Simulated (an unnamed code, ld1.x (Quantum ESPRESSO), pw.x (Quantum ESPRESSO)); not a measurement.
## scandium: does the TM potential hold in the solid?

ld1.x (Quantum ESPRESSO) 7.5 input, shortened:

```
&input
   title='Sc', zed=21., rel=1, dft='PBE', iswitch=3,
   config='[Ar] 3d1 4s2 4p0'
 /
 &inputp
   pseudotype=2, tm=.true., lloc=1,
   nlcc=.true., rcore=1.10
 /
3
4S  1  0   2.00   0.00  3.20  3.20  0.0
3D  3  2   1.00   0.00  1.80  1.80  0.0
4P  2  1   0.00   0.00  3.05  3.05  0.0
 &test
   configts(1)='3d1 4s2 4p0'
 /
```

Crystal test: bcc Sc in pw.x 7.5, no spin, 13³ k-points, Fermi–Dirac smearing 0.01 Ry, cutoffs 85/340 Ry. The reference is all-electron LAPW (unnamed code) with the same functional, mesh and smearing; V0 and B0 come from Birch–Murnaghan fits to the pressures at five volumes. Errors are pseudo minus all-electron; Δ is the rms difference of the E(V) curves that follow from these fits, minima aligned, over ±6 % about the mean V0. Mesh and smearing are coarse, so the numbers serve the comparison and aren't converged zero-temperature values; the lattice is a test structure that the element need not adopt.

All-electron: a0 = 3.685 Å (V0 = 25.02 Å³/atom), B0 = 52.2 GPa.

**Question.** How far does the potential miss the all-electron equation of state?

**Answer.** mean pressure error (GPa): +23.36. The pressure does not cross zero within the volumes sampled, so no fit is given. The largest radius (3.20 bohr) exceeds half the bond length (3.01 bohr), so the spheres overlap, which is one possible source of error among others. This is a poor potential for the solid. Note: ghost state, extra bound levels that the all-electron valence spectrum of the same l lacks: s at -16.3 eV. A true bound ghost makes a file unfit for plane-wave use. Atomic configuration tests: 4 of 7 tests not solved or not reliable.

| V (Å³/atom) | P all-electron (GPa) | P pseudo (GPa) |
| --- | --- | --- |
| 23.762 | 2.92 | 27.59 |
| 24.388 | 1.38 | 25.36 |
| 25.013 | 0.01 | 23.33 |
| 25.638 | -1.23 | 21.48 |
| 26.264 | -2.35 | 19.78 |

**Question.** At the middle volume, how do free energy and pressure move when the wave cutoff is lowered (ecutrho kept at four times it)?

**Answer.**

```
cutoff (Ry)  shift of F (meV/atom)  shift of P (GPa)
         38                  +51.5             -0.38
         51                   +4.1             -0.06
         68                   +0.4             +0.03
```

Input at the middle volume:

```
&control
  calculation='scf', prefix='x', pseudo_dir='./', outdir='./tmp', tstress=.true., disk_io='none'
/
&system
  ibrav=0, nat=1, ntyp=1, ecutwfc=85, ecutrho=340, nbnd=8,
  occupations='smearing', smearing='fd', degauss=0.01
/
&electrons
  conv_thr=1e-09, mixing_beta=0.4, electron_maxstep=70
/
ATOMIC_SPECIES
Sc 1.0 Sc.UPF
CELL_PARAMETERS angstrom
  -1.84233498 1.84233498 1.84233498
  1.84233498 -1.84233498 1.84233498
  1.84233498 1.84233498 -1.84233498
ATOMIC_POSITIONS crystal
Sc 0.0000 0.0000 0.0000
K_POINTS automatic
13 13 13 0 0 0
```

```bash
pw.x < Sc.scf.in > Sc.scf.out
```

Lines of the output:

```
Message from routine setup:
     using ibrav=0 with symmetry is DISCOURAGED, use correct ibrav instead
     lattice parameter (alat)  =       6.0301  a.u.
     unit-cell volume          =     168.7961 (a.u.)^3
     number of electrons       =         3.00
     number of Kohn-Sham states=            8
     kinetic-energy cutoff     =      85.0000  Ry
     charge density cutoff     =     340.0000  Ry
     scf convergence threshold =      1.0E-09
     Exchange-correlation= PBE
     number of k points=    84  Fermi-Dirac smearing, width (Ry)=  0.0100
     iteration #  1     ecut=    85.00 Ry     beta= 0.40
     total energy              =     -16.13968242 Ry
     estimated scf accuracy    <       0.75898575 Ry
     iteration #  2     ecut=    85.00 Ry     beta= 0.40
     total energy              =     -16.00948380 Ry
     estimated scf accuracy    <       0.19101644 Ry
     iteration #  3     ecut=    85.00 Ry     beta= 0.40
     total energy              =     -16.12023609 Ry
     estimated scf accuracy    <       0.21994446 Ry
     iteration #  4     ecut=    85.00 Ry     beta= 0.40
     total energy              =     -16.06617561 Ry
     estimated scf accuracy    <       0.27247063 Ry
     iteration #  5     ecut=    85.00 Ry     beta= 0.40
     total energy              =     -16.05739518 Ry
     estimated scf accuracy    <       0.05576763 Ry
     iteration #  6     ecut=    85.00 Ry     beta= 0.40
     total energy              =     -16.06667481 Ry
     estimated scf accuracy    <       0.00002915 Ry
     iteration #  7     ecut=    85.00 Ry     beta= 0.40
     c_bands:  1 eigenvalues not converged
     total energy              =     -16.06669373 Ry
     estimated scf accuracy    <       0.00004737 Ry
     iteration #  8     ecut=    85.00 Ry     beta= 0.40
     total energy              =     -16.06669175 Ry
     estimated scf accuracy    <       0.00003619 Ry
     iteration #  9     ecut=    85.00 Ry     beta= 0.40
     total energy              =     -16.06668960 Ry
     estimated scf accuracy    <       0.00001206 Ry
     iteration # 10     ecut=    85.00 Ry     beta= 0.40
     total energy              =     -16.06669232 Ry
     estimated scf accuracy    <       0.00000118 Ry
     iteration # 11     ecut=    85.00 Ry     beta= 0.40
     total energy              =     -16.06669258 Ry
     estimated scf accuracy    <       0.00000003 Ry
     iteration # 12     ecut=    85.00 Ry     beta= 0.40
     total energy              =     -16.06669258 Ry
     estimated scf accuracy    <       0.00000002 Ry
     iteration # 13     ecut=    85.00 Ry     beta= 0.40
     total energy              =     -16.06669258 Ry
     estimated scf accuracy    <          5.8E-09 Ry
     iteration # 14     ecut=    85.00 Ry     beta= 0.40
     the Fermi energy is     5.2243 ev
!    total energy              =     -16.06669258 Ry
     estimated scf accuracy    <          3.8E-11 Ry
     smearing contrib. (-TS)   =      -0.01051269 Ry
     The total energy is F=E-TS. E is the sum of the following terms:
     one-electron contribution =       2.89931911 Ry
     hartree contribution      =       0.65593006 Ry
     xc contribution           =     -14.90756282 Ry
     ewald contribution        =      -4.70386625 Ry
     convergence has been achieved in  14 iterations
          total   stress  (Ry/bohr**3)                   (kbar)     P=      233.34
     Message from routine punch:
     Nothing written, as per user request (disk_io='none')
```

The run at the middle volume (84 k-points, 14 iterations) took about 26 s on one core of a shared host (Neoverse-V1, 32 threads, 247 GiB, load 12).
